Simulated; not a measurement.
An ordered 4-atom cell of Ga2AsP on the zincblende lattice (P-4m2) (r2SCAN geometry), in the program:

```xyz
4
Lattice="3.9313 0.0000 0.0000 0.0000 3.9313 0.0000 0.0000 0.0000 5.5532" Properties=species:S:1:pos:R:3 pbc="T T T"
P     0.0000    0.0000    0.0000
Ga    0.0000    1.9657    4.2122
As    1.9657    1.9657    2.7766
Ga    1.9657    0.0000    1.3410
```

G0W0@PBE with 470 empty bands, a screening cutoff of 180 eV and a 4×4×4 mesh (PAW, contour deformation) gives 1.754 eV over the mesh points, from a PBE gap of 1.077 eV; it sums over 493 bands with 481 plane waves in the screening and a wave cutoff of 420 eV. G0W0 values are finite-basis, finite-mesh values. No spin polarisation and no zero-point or thermal motion; the cell was built from a prototype and may be hypothetical.

Problem. Estimate the gap with empty bands 913, screening cutoff 260 eV.

Solution. 1.749 eV (-0.005 eV), from a Kohn-Sham gap of 1.077 eV.

Problem. Estimate the gap with starting point r2SCAN.

Solution. 1.905 eV (+0.151 eV), from a Kohn-Sham gap of 1.547 eV.

Spin-orbit coupling is left out.

With a shallow d shell on the cation, G0W0 converges slowly in bands and cutoff, so these values are in doubt.

Cost: 3 timed runs behind this (inputs of 4 atoms) needed 18 to 67 s of wall time each, on one NVIDIA H100 GPU, with 2 threads of AMD EPYC 7R13 (Zen 3). The hosts were shared, so the times are rough. The program was a development build.
